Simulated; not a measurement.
# ThAs2: finding the volume of zero pressure, part 2 of 2

The cell of ThAs2 is brought to zero pressure in steps from a wide start, first on a coarse mesh.

DFT PBE, scalar-relativistic, plane waves, PAW. Earlier steps stand in the parts before.

### 3 Coarse mesh, 24.57 Å³/atom

Contents of input.yaml:

```yaml
crystal:
  lattice:
    - [4.1063782349, 0.0, 0.0]
    - [0.0, 4.1063782349, 0.0]
    - [0.0, 0.0, 8.7442692015]
  atoms:
    - { symbol: Th, position: [0.5, 0.0, 0.2815342336] }
    - { symbol: Th, position: [0.0, 0.5, 0.7184657664] }
    - { symbol: As, position: [0.5, 0.0, 0.6358647324] }
    - { symbol: As, position: [0.0, 0.5, 0.3641352676] }
    - { symbol: As, position: [0.0, 0.0, 0.0] }
    - { symbol: As, position: [0.5, 0.5, 0.0] }
basis:
  ecutwfc: 420
kpoints:
  mp_grid: { grid: [4, 4, 4] }
hamiltonian:
  xc: pbe
scf:
  occupations: { method: gaussian, width: 0.1 }
output:
  forces: true
  stress: true
  eigenvalues: true
relax:
  adjacent_minimum: "off"
  f_tol: 0.03
  max_steps: 40
  cell: { stress_tol: 0.3, fix: [volume] }
```

The run is started by

```
$ dft run input.yaml --threads 2 --pin off --max-ram 5632MiB --backend cpu --events-out ev --progress --plain --runs-dir out
```

Output, cut to the lines that bear on the results:

```text
[...]
relax step   3: F+E_penalty+E_count = -45898.19029099 eV  Δ(F+E_penalty+E_count) = +4.029e-6 eV  max|allowed force component| = 1.565e-2 eV/Å  Δτ_max = 0.0000 Å  P = -1.348 GPa  Ω = 147.449 Å³  fix = [volume]  reactions: volume -1.348 GPa  stress off target by 1.08e-1 GPa on what of the [...]
SCF converged after 4 iterations
Free energy (F): -45898.190291 eV
[...]
E sigma→0 (E₀):  -45898.182428 eV
Entropy (-TS):   -0.015726 eV (-2.621 meV/atom)
Fermi energy:    12.481964 eV
[...]
--- Forces (eV/Å), atoms counted from 1 ---
  atom   1  Th    -0.00000000     0.00000000     0.00635649
  atom   2  Th     0.00000000     0.00000000    -0.00635649
  atom   3  As     0.00000000     0.00000000     0.01565000
  atom   4  As    -0.00000000     0.00000000    -0.01565000
  atom   5  As     0.00000000     0.00000000     0.00000000
[...]
       -0.000000      -0.000000      -1.240215
  P = ⅓ Tr σ = -1.3484 GPa (-13.484 kbar)
--- Band table (eV; the first three rows and the last of 18) ---
[...]
--- Relaxed structure (2 steps of the walk, 2 accepted, 1 SCFs on fresh bases) ---
  F+E_penalty+E_count = -45898.19029099 eV   max|allowed force component| = 1.565e-2 eV/Å   (the final SCF, on the basis selected at the relaxed cell)
  cell:  # Å, volume = 147.4489 Å³
    - [4.116175514701957, 7.484951086942275e-35, 0.0]
    - [7.484951086942275e-35, 4.116175514701957, 0.0]
    - [0.0, 0.0, 8.702692696210326]
  atoms:
    - { symbol: Th, position: [0.5, -2.7481018850102955e-37, 0.2819762073156298] }
    - { symbol: Th, position: [-1.954205784896212e-36, 0.5, 0.7180237926843706] }
    - { symbol: As, position: [0.5, 2.748101885010309e-37, 0.6363090665736114] }
    - { symbol: As, position: [2.4427572311202675e-36, 0.5, 0.36369093342638864] }
    - { symbol: As, position: [-4.885514462240534e-37, -9.160339616701e-38, -8.26600178548627e-21] }
    - { symbol: As, position: [0.5, 0.5, -8.266001785485564e-21] }
```

Run time: 15 s. Hardware: 2 threads of Arm Neoverse V1, shared host; peak memory 0.5 GiB.

### 4 Coarse mesh, 24.19 Å³/atom

Contents of input.yaml:

```yaml
crystal:
  lattice:
    - [4.0945002213, 0.0, 0.0]
    - [0.0, 4.0945002213, 0.0]
    - [0.0, 0.0, 8.6568653458]
  atoms:
    - { symbol: Th, position: [0.5, 0.0, 0.2819762073] }
    - { symbol: Th, position: [0.0, 0.5, 0.7180237927] }
    - { symbol: As, position: [0.5, 0.0, 0.6363090666] }
    - { symbol: As, position: [0.0, 0.5, 0.3636909334] }
    - { symbol: As, position: [0.0, 0.0, 0.0] }
    - { symbol: As, position: [0.5, 0.5, 0.0] }
basis:
  ecutwfc: 420
kpoints:
  mp_grid: { grid: [4, 4, 4] }
hamiltonian:
  xc: pbe
scf:
  occupations: { method: gaussian, width: 0.1 }
output:
  forces: true
  stress: true
  eigenvalues: true
relax:
  adjacent_minimum: "off"
  f_tol: 0.03
  max_steps: 40
  cell: { stress_tol: 0.3, fix: [volume] }
```

The run is started by

```
$ dft run input.yaml --threads 2 --pin off --max-ram 5632MiB --backend cpu --events-out ev --progress --plain --runs-dir out
```

Output, cut to the lines that bear on the results:

```text
[...]
relax step   2: F+E_penalty+E_count = -45898.19963923 eV  Δ(F+E_penalty+E_count) = -9.939e-9 eV  max|allowed force component| = 9.061e-3 eV/Å  Δτ_max = 0.0000 Å  P = +0.077 GPa  Ω = 145.132 Å³  fix = [volume]  reactions: volume +0.077 GPa  stress off target by 1.19e-1 GPa on what of the [...]
SCF converged after 4 iterations
Free energy (F): -45898.199639 eV
[...]
E sigma→0 (E₀):  -45898.192115 eV
Entropy (-TS):   -0.015049 eV (-2.508 meV/atom)
Fermi energy:    12.737111 eV
[...]
--- Forces (eV/Å), atoms counted from 1 ---
  atom   1  Th     0.00000000     0.00000000     0.00401786
  atom   2  Th     0.00000000     0.00000000    -0.00401786
  atom   3  As     0.00000000     0.00000000     0.00906077
  atom   4  As     0.00000000     0.00000000    -0.00906077
  atom   5  As     0.00000000     0.00000000     0.00000000
  atom   6  As     0.00000000     0.00000000    -0.00000000
[...]
--- Stress (GPa, compression-positive) ---
        0.136697       0.000000       0.000000
        0.000000       0.136697       0.000000
        0.000000       0.000000      -0.041841
  P = ⅓ Tr σ = 0.0772 GPa (0.772 kbar)
--- Band table (eV; the first three rows and the last of 18) ---
[...]
--- Relaxed structure (1 steps of the walk, 1 accepted, 1 SCFs on fresh bases) ---
  F+E_penalty+E_count = -45898.19963923 eV   max|allowed force component| = 9.061e-3 eV/Å   (the final SCF, on the basis selected at the relaxed cell)
  cell:  # Å, volume = 145.1318 Å³
    - [4.0945002213, 0.0, 0.0]
    - [0.0, 4.0945002213, 0.0]
    - [0.0, 0.0, 8.6568653458]
  atoms:
    - { symbol: Th, position: [0.5, 0.0, 0.2819762073] }
    - { symbol: Th, position: [0.0, 0.5, 0.7180237927] }
    - { symbol: As, position: [0.5, 0.0, 0.6363090666] }
    - { symbol: As, position: [0.0, 0.5, 0.3636909334] }
    - { symbol: As, position: [0.0, 0.0, 0.0] }
    - { symbol: As, position: [0.5, 0.5, 0.0] }
```

It took 9.6 s on 2 threads of Arm Neoverse V1, shared host; peak memory 0.49 GiB.

### 5 Fine mesh, 24.19 Å³/atom

Changes to input.yaml since step 4:

```diff
@@ -15,3 +15,3 @@
 kpoints:
-  mp_grid: { grid: [4, 4, 4] }
+  mp_grid: { grid: [10, 10, 4] }
 hamiltonian:
@@ -26,4 +26,10 @@
   adjacent_minimum: "off"
-  f_tol: 0.03
+  f_tol: 0.005
   max_steps: 40
-  cell: { stress_tol: 0.3, fix: [volume] }
+  cell: { stress_tol: 0.05, fix: [volume] }
+checkpoint:
+  read: start.run
+  write: ck
+  compress: false
+  write_wavefunctions: false
+  write_every: 100000
```

The run is started by

```
$ dft run input.yaml --threads 2 --pin off --max-ram 5632MiB --backend cpu --events-out ev --progress --plain --runs-dir out
```

Output, cut to the lines that bear on the results:

```text
[...]
relax step   5: F+E_penalty+E_count = -45898.17468351 eV  Δ(F+E_penalty+E_count) = -4.338e-6 eV  max|allowed force component| = 6.394e-4 eV/Å  Δτ_max = 0.0000 Å  P = +0.133 GPa  Ω = 145.132 Å³  fix = [volume]  reactions: volume +0.133 GPa  stress off target by 6.82e-3 GPa on what of the [...]
SCF converged after 5 iterations
Free energy (F): -45898.174684 eV
[...]
E sigma→0 (E₀):  -45898.170102 eV
Entropy (-TS):   -0.009164 eV (-1.527 meV/atom)
Fermi energy:    12.673780 eV
[...]
--- Forces (eV/Å), atoms counted from 1 ---
  atom   1  Th     0.00000000     0.00000000     0.00056152
  atom   2  Th     0.00000000     0.00000000    -0.00056152
  atom   3  As     0.00000000     0.00000000     0.00063935
  atom   4  As     0.00000000     0.00000000    -0.00063935
  atom   5  As     0.00000000     0.00000000     0.00000000
[...]
        0.000000       0.000000       0.126597
  P = ⅓ Tr σ = 0.1334 GPa (1.334 kbar)
--- Band table (eV; the first three rows and the last of 63) ---
[...]
--- Relaxed structure (4 steps of the walk, 4 accepted, 1 SCFs on fresh bases) ---
  F+E_penalty+E_count = -45898.17468351 eV   max|allowed force component| = 6.394e-4 eV/Å   (the final SCF, on the basis selected at the relaxed cell)
  cell:  # Å, volume = 145.1318 Å³
    - [4.117472650481647, -1.8757022995951826e-35, 0.0]
    - [-1.8757022995951826e-35, 4.117472650481647, 0.0]
    - [0.0, 0.0, 8.56053710181135]
  atoms:
    - { symbol: Th, position: [0.5, 9.952489589942606e-37, 0.28148719026498914] }
    - { symbol: Th, position: [8.635698659580973e-36, 0.5, 0.718512809735011] }
    - { symbol: As, position: [0.5, 9.952489589942606e-37, 0.6388760227929111] }
    - { symbol: As, position: [-1.4423454144193756e-35, 0.5, 0.361123977207089] }
    - { symbol: As, position: [8.727567794257366e-36, -1.8986287833121288e-36, -1.669891859122806e-20] }
    - { symbol: As, position: [0.5, 0.5, -1.669891859122806e-20] }
```

It took 86 s on 2 threads of Arm Neoverse V1, shared host; peak memory 0.67 GiB.

start.run is the saved state of the run that this one goes on from.

### 6 Fine mesh, 24.29 Å³/atom

Contents of input.yaml:

```yaml
crystal:
  lattice:
    - [4.1229553103, 0.0, 0.0]
    - [0.0, 4.1229553103, 0.0]
    - [0.0, 0.0, 8.5719359663]
  atoms:
    - { symbol: Th, position: [0.5, 0.0, 0.2814871903] }
    - { symbol: Th, position: [0.0, 0.5, 0.7185128097] }
    - { symbol: As, position: [0.5, 0.0, 0.6388760228] }
    - { symbol: As, position: [0.0, 0.5, 0.3611239772] }
    - { symbol: As, position: [0.0, 0.0, 0.0] }
    - { symbol: As, position: [0.5, 0.5, 0.0] }
basis:
  ecutwfc: 420
kpoints:
  mp_grid: { grid: [10, 10, 4] }
hamiltonian:
  xc: pbe
scf:
  occupations: { method: gaussian, width: 0.1 }
output:
  forces: true
  stress: true
  eigenvalues: true
relax:
  adjacent_minimum: "off"
  f_tol: 0.005
  max_steps: 40
  cell: { stress_tol: 0.05, fix: [volume] }
```

The run is started by

```
$ dft run input.yaml --threads 2 --pin off --max-ram 5632MiB --backend cpu --events-out ev --progress --plain --runs-dir out
```

Output, cut to the lines that bear on the results:

```text
[...]
relax step   2: F+E_penalty+E_count = -45898.17449557 eV  Δ(F+E_penalty+E_count) = -1.972e-8 eV  max|allowed force component| = 1.980e-3 eV/Å  Δτ_max = 0.0000 Å  P = -0.236 GPa  Ω = 145.712 Å³  fix = [volume]  reactions: volume -0.236 GPa  stress off target by 4.04e-2 GPa on what of the [...]
SCF converged after 6 iterations
Free energy (F): -45898.174496 eV
[...]
E sigma→0 (E₀):  -45898.169876 eV
Entropy (-TS):   -0.009239 eV (-1.540 meV/atom)
Fermi energy:    12.609511 eV
[...]
--- Forces (eV/Å), atoms counted from 1 ---
  atom   1  Th     0.00000000     0.00000000    -0.00033960
  atom   2  Th     0.00000000     0.00000000     0.00033960
  atom   3  As     0.00000000     0.00000000     0.00197956
  atom   4  As     0.00000000     0.00000000    -0.00197956
  atom   5  As     0.00000000     0.00000000     0.00000000
  atom   6  As     0.00000000     0.00000000     0.00000000
[...]
--- Stress (GPa, compression-positive) ---
       -0.256381       0.000000       0.000000
        0.000000      -0.256381       0.000000
        0.000000       0.000000      -0.195824
  P = ⅓ Tr σ = -0.2362 GPa (-2.362 kbar)
--- Band table (eV; the first three rows and the last of 63) ---
[...]
--- Relaxed structure (1 steps of the walk, 1 accepted, 1 SCFs on fresh bases) ---
  F+E_penalty+E_count = -45898.17449557 eV   max|allowed force component| = 1.980e-3 eV/Å   (the final SCF, on the basis selected at the relaxed cell)
  cell:  # Å, volume = 145.7123 Å³
    - [4.1229553103, 0.0, 0.0]
    - [0.0, 4.1229553103, 0.0]
    - [0.0, 0.0, 8.5719359663]
  atoms:
    - { symbol: Th, position: [0.5, 0.0, 0.2814871903] }
    - { symbol: Th, position: [0.0, 0.5, 0.7185128097] }
    - { symbol: As, position: [0.5, 0.0, 0.6388760228] }
    - { symbol: As, position: [0.0, 0.5, 0.3611239772] }
    - { symbol: As, position: [0.0, 0.0, 0.0] }
    - { symbol: As, position: [0.5, 0.5, 0.0] }
```

Run time: 35 s. Hardware: 2 threads of Arm Neoverse V1, shared host; peak memory 0.67 GiB.

### 7 Fine mesh, 24.22 Å³/atom

Changes to input.yaml since step 6:

```diff
@@ -2,5 +2,5 @@
   lattice:
-    - [4.1229553103, 0.0, 0.0]
-    - [0.0, 4.1229553103, 0.0]
-    - [0.0, 0.0, 8.5719359663]
+    - [4.1194394893, 0.0, 0.0]
+    - [0.0, 4.1194394893, 0.0]
+    - [0.0, 0.0, 8.5646263086]
   atoms:
```

The run is started by

```
$ dft run input.yaml --threads 2 --pin off --max-ram 5632MiB --backend cpu --events-out ev --progress --plain --runs-dir out
```

Output, cut to the lines that bear on the results:

```text
Warning: RAYON_NUM_THREADS=2 ignored (pool sized by the plan → 2); use --threads N
[...]
[... 4 set-up lines as earlier in the session ...]
[...]
Crystal: 6 atoms, lattice volume = 145.340 Å³
Basis set: ecut = 420 eV, 2829 PW (Γ), exchange–correlation on 60×60×120 points (8 copies of the dense FFT grid, shifted against one another)
Bands: 51, of which v1, the nominal top of the filled ones, is band 42 counted from 1 (41 counted from 0)
[... 2 set-up lines as earlier in the session ...]
k-points: 63 of 400
[...]
SCF iter   1: F=—  HF=-45898.163068 eV  |F-HF|=—  |Δ(HF+E_count)|=         —  Δρ=5.66e-3  dr2=1.97e-2  ethr=1.77e-3  ⟨swp⟩=5.3  Hψ=11261  notcnv=0
[...]
  atom   5  As     0.00000000     0.00000000     0.00000000
  atom   6  As     0.00000000     0.00000000    -0.00000000
[...]
--- Stress (GPa, compression-positive) ---
       -0.005069       0.000000       0.000000
        0.000000      -0.005069       0.000000
        0.000000       0.000000       0.010263
  P = ⅓ Tr σ = 0.0000 GPa (0.000 kbar)
--- Band table (eV; the first three rows and the last of 63) ---
[...]
--- Relaxed structure (1 steps of the walk, 1 accepted, 1 SCFs on fresh bases) ---
  F+E_penalty+E_count = -45898.17477051 eV   max|allowed force component| = 1.124e-3 eV/Å   (the final SCF, on the basis selected at the relaxed cell)
  cell:  # Å, volume = 145.3398 Å³
    - [4.1194394893, 0.0, 0.0]
    - [0.0, 4.1194394893, 0.0]
    - [0.0, 0.0, 8.5646263086]
  atoms:
    - { symbol: Th, position: [0.5, 0.0, 0.2814871903] }
    - { symbol: Th, position: [0.0, 0.5, 0.7185128097000001] }
    - { symbol: As, position: [0.5, 0.0, 0.6388760228] }
    - { symbol: As, position: [0.0, 0.5, 0.3611239772] }
    - { symbol: As, position: [0.0, 0.0, 0.0] }
    - { symbol: As, position: [0.5, 0.5, 0.0] }
```

Run time: 35 s. Hardware: 2 threads of Arm Neoverse V1, shared host; peak memory 0.67 GiB.

The steps of the relaxation:

```
step  energy from step 1 (eV/cell)  largest force component (eV/Å)  pressure (GPa)  volume (Å³)
   1                        0.0000                          0.0011            0.00       145.34
   2                        0.0000                          0.0011            0.00       145.34
```

Step 1 is the start. Step 2 repeats the geometry before it on a plane-wave basis chosen anew for that cell, so its energy need not be comparable with the rows above.

|  | before | after | change |
| --- | --- | --- | --- |
| a (Å) | 4.119 | 4.119 | 0.0 % |
| b (Å) | 4.119 | 4.119 | 0.0 % |
| c (Å) | 8.565 | 8.565 | 0.0 % |
| volume (Å³/atom) | 24.22 | 24.22 | 0.0 % |
| shortest distance (Å) | 2.913 | 2.913 | 0.0 % |
| space group (0.01 Å) | P4/nmm | P4/nmm | same |

Forces and stress were held to the start's 16 operations: a distortion of lower symmetry was not tested.

### 8 Pressure against volume

| mesh | volume (Å³/atom) | pressure (GPa) | gap on the mesh |
| --- | --- | --- | --- |
| 4×4×4 | 25.054 | -2.87 | none (metal) |
| 4×4×4 | 24.575 | -1.35 | none (metal) |
| 4×4×4 | 24.189 | 0.08 | none (metal) |
| 10×10×4 | 24.189 | 0.13 | none (metal) |
| 10×10×4 | 24.285 | -0.24 | none (metal) |
| 10×10×4 | 24.223 | 0.00 | none (metal) |

### 9 Outcome

What follows sums up all 2 parts.

| quantity | value |
| --- | --- |
| relaxed cell | a = 4.119 Å, b = 4.119 Å, c = 8.565 Å, α = 90.00°, β = 90.00°, γ = 90.00° |
| volume | 24.22 Å³/atom |
| pressure left | 0.00 GPa |
| gap on the mesh | none (metal) |

In words: 6 runs bring the pressure to 0.00 GPa, at 97 % of the first volume. Spin-orbit coupling is left out for Th.
